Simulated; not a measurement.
## BRu₄ under compression: one row to predict

The structure comes from a proposed guess, relaxed at this level; another structure or a mixture of phases may lie lower.

The calculation used DFT PBE, scalar-relativistic, plane waves, PAW. Settings of the last relaxation (10-atom cell): 420 eV, 12×12×2 k points, Gaussian smearing of 0.10 eV, no spin polarisation.

```
B Ru
1.0
     2.77331    0.00000    0.00000
    -1.38665    2.40175    0.00000
     0.00000    0.00000   18.58493
B Ru
2 8
Cartesian
  1.3867 0.8006 4.6462
  0.0000 1.6012 13.9387
  0.0000 1.6012 3.2089
  0.0000 1.6012 6.0836
  1.3867 0.8006 1.0681
  0.0000 1.6012 17.5168
  1.3867 0.8006 15.3761
  1.3867 0.8006 12.5013
  0.0000 1.6012 10.3606
  1.3867 0.8006 8.2243
```

The cell was set to several volumes, with shape and atoms relaxed at each where symmetry leaves them free. Pressure is positive in compression, and energies count from the lowest row. No row has a gap on its mesh.

| row | V (Å³/atom) | P (GPa) | ΔE (meV/atom) |
| --- | --- | --- | --- |
| 1 | 10.894 | 52.35 | 214.6 |
| 2 | 11.265 | 35.69 | 113.1 |
| 3 | 11.636 | ? | ? |
| 4 | 12.008 | 9.90 | 11.1 |
| 5 | 12.379 | 0.00 | 0.0 |
| 6 | 12.750 | -8.30 | 10.0 |
| 7 | 13.122 | -15.26 | 37.6 |
| 8 | 13.617 | -22.78 | 97.0 |

**Question.** Find B = −V·ΔP/ΔV from rows 4 and 6 and from rows 1 and 2, and from the two its slope B′ and its value B0 at zero pressure.

**Answer.** Rows 4 and 6 give −(12.008 + 12.750)/2 × (-8.30 − (9.90))/(12.750 − 12.008) = 303.6 GPa at a mean pressure of 0.80 GPa. Rows 1 and 2 give −(10.894 + 11.265)/2 × (35.69 − (52.35))/(11.265 − 10.894) = 497.5 GPa at a mean pressure of 44.02 GPa. So B′ = (497.5 − 303.6)/(44.02 − (0.80)) = 4.49 and B0 = 303.6 − 4.49 × (0.80) = 300.0 GPa. A third-order Birch–Murnaghan fit to all the energies gives B0 = 301.5 GPa and B′ = 4.8.

**Question.** Estimate the pressure and energy of row 3.

**Answer.** From row 5, V0 = 12.379 × (1 + (0.00)/300.0) = 12.379 Å³/atom. Murnaghan's form P = (B0/B′)·[(V0/V)^B′ − 1] gives (300.0/4.49) × [(12.379/11.636)^4.49 − 1] = 21.41 GPa; the computed pressure is 21.69 GPa, so the estimate is off by -0.28 GPa. The work of compression from row 4, with the mean of the two pressures, gives ΔE = 11.1 + (21.41 + 9.90)/2 × (12.008 − 11.636)/160.2 × 1000 = 47.5 meV/atom (1 eV/Å³ = 160.2 GPa); the computed value is 47.2 meV/atom.

All volumes keep the k mesh of the relaxed cell. A later test with randomly moved atoms came back to the same energy, though modes that don't fit the test's cell weren't probed.

Wall times with 10 atoms in the input, where recorded: PBE cell relaxation (2 runs), 16 to 64 s each; PBE fixed-volume relaxation (7 runs), 39 to 48 s each. They ran on one thread of Intel Xeon 6975P-C (Granite Rapids). Launch command: `dft run input.yaml --threads 1 --pin off --max-ram 2560MiB --backend cpu --events-out ev --progress --plain --runs-dir out`. Each time covers all that its run computed. The hosts were shared, so the times are rough. The program was a development build.
